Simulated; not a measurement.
An input:

```yaml
crystal:
  lattice:
    - [5.1145031201, 0.0, 0.0]
    - [-2.55725156, 4.4292896297, 0.0]
    - [0.0, 0.0, 3.0872844767]
  atoms:
    - { symbol: Cd, position: [0.0, 1.0, 0.0] }
    - { symbol: Cd, position: [0.3333333333, 0.6666666667, 0.5] }
    - { symbol: Cd, position: [0.6666666667, 0.3333333333, 0.5] }
hamiltonian:
  xc: rpbe
  pseudopotentials:
    kind: paw
    paw:
      Cd: "pseudopotentials/Cd.paw"
basis:
  ecutwfc: 420
  fft_grid_basis: typed
kpoints:
  mp_grid: { grid: [8, 8, 11], shift: [0, 0, 0] }
magnetization:
  spin_polarized: false
scf:
  occupations: { method: fermi_dirac, width: 0.1 }
  lower_state_search: "off"
output:
  stress: true
```

Terminal output

```
Engine: dft, x86_64-unknown-linux-gnu
Pseudopotentials: kind: paw
Pseudopotential: Cd, paw, valence charge 20, recommended cutoff 420 eV (normal) 
Functional definition: RPBE
  parameter kappa = 0.804
  parameter beta = 0.06672455060314922
  exchange = rpbe_x(kappa = kappa, mu = beta*pi^2/3)
  correlation = pbe_c(beta = beta)
Crystal: 3 atoms, lattice volume = 69.938 Å³
Basis set: ecut = 420 eV, 1373 PW (Γ)
Bands: 35, of which v1, the nominal top of the filled ones, is band 30 counted from 1 (29 counted from 0)
Symmetry: 24 space group operations
Space group: P6/mmm (ITA 191), of the structure as read, at distance tolerance 4.1e-5 Å
k-points: 60 of 704
Non-local potential: Cd, projectors of the file, l = 0: 3, l = 1: 2, l = 2: 2, l = 3: 1
PAW form: soft (Blöchl's): semilocal exchange-correlation on the pseudo side does not see the compensation charge
PAW frozen core: Cd, regenerated for the run's functional, and the local potential with it (the file was generated under x = pbe(κ = 0.804, μ = 0.2195149727645171), c = pbe(β = 0.06672455060314922))
PAW one-centre angular grid: Cd, 590 points (default); XC on 64 Gauss nodes
Initial density: superposition of atomic densities (neutral atoms: chi_scale 0, normalization atom), corrected by the library's trained network
Initial wavefunctions: pseudopotential atomic-orbital guess
Functional: x = rpbe, c = pbe(β = 0.06672455060314922)
SCF iter   1: F=—  HF=-24787.896507 eV  |F-HF|=—  |Δ(HF+E_count)|=         —  Δρ=4.12e-3  dr2=9.71e-3  ethr=1.77e-3  ⟨swp⟩=5.5  Hψ=7271  notcnv=0
SCF iter   2: F=—  HF=-24787.894513 eV  |F-HF|=—  |Δ(HF+E_count)|=   1.99e-3  Δρ=1.44e-3  dr2=1.33e-3  ethr=1.62e-5  ⟨swp⟩=2.3  Hψ=3860  notcnv=0
SCF iter   3: F=—  HF=-24787.894381 eV  |F-HF|=—  |Δ(HF+E_count)|=   1.32e-4  Δρ=5.23e-4  dr2=1.64e-4  ethr=2.22e-6  ⟨swp⟩=2.1  Hψ=3162  notcnv=0
SCF iter   4: F=—  HF=-24787.894428 eV  |F-HF|=—  |Δ(HF+E_count)|=   4.71e-5  Δρ=1.06e-4  dr2=1.40e-5  ethr=2.73e-7  ⟨swp⟩=2.4  Hψ=3132  notcnv=0
SCF iter   5: F=—  HF=-24787.894440 eV  |F-HF|=—  |Δ(HF+E_count)|=   1.19e-5  Δρ=2.24e-5  dr2=5.03e-7  ethr=2.33e-8  ⟨swp⟩=2.0  Hψ=2317  notcnv=0
SCF iter   6: F=-24787.894440 eV  HF=-24787.894440 eV  |F-HF|=4.35e-9  |Δ(HF+E_count)|=   2.63e-8  Δρ=5.68e-6  dr2=2.72e-8  ethr=1.67e-10  ⟨swp⟩=4.0  Hψ=6845  notcnv=0
SCF 1 converged in 6 iterations: F = -24787.894440 eV  dr2 = 2.72e-8
SCF converged after 6 iterations
Free energy (F): -24787.894440 eV
Harris-Foulkes:  -24787.894440 eV  (|F-HF|=4.35e-9)
Internal energy: -24787.857804 eV  (E = F + TS)
E sigma→0 (E₀):  -24787.876122 eV
Entropy (-TS):   -0.036636 eV (-12.212 meV/atom)
Fermi energy:    13.437762 eV
--- Per-component energies (eV) ---
  E_band       = -1249.599390
  E_kinetic    = 1513.971503
  E_local      = -9164.140285  (includes V_loc(G=0)·N_el)
  E_nonlocal   = 93.212513
  E_hartree    = 4294.105689
  E_xc         = -531.615101
  E_vxc        = -665.403702  (∫ρ·V_xc dr)
  E_paw        = -12271.475640  (= ΣΔE_a)
  E_vpaw       = -1615.447107  (= ΣTr[D̂ρ^β])
  E_aug_tail   = 0.000042  (compensation charges beyond the density's cutoff)
  E_ewald      = -8721.579985
  E_core_change = -0.336539  (= ΣΔE_core)
  E_smearing   = -0.036636  (= −TS)
  E_closure    = 0.000000  (closes the sum)
  Σ components = -24787.894440   (vs F -24787.894440, Δ=0.00e0)
--- Stress (GPa, compression-positive) ---
        2.861998      -0.000000       0.000000
       -0.000000       2.861998       0.000000
        0.000000       0.000000       2.817010
  P = ⅓ Tr σ = 2.8470 GPa (28.470 kbar)
```

Cost: the RPBE equation of state behind this (3 atoms in its input) needed 1.5 s on 2 threads of Intel Xeon 6975P-C (Granite Rapids). The host was shared, so the time is rough. The program was a development build.
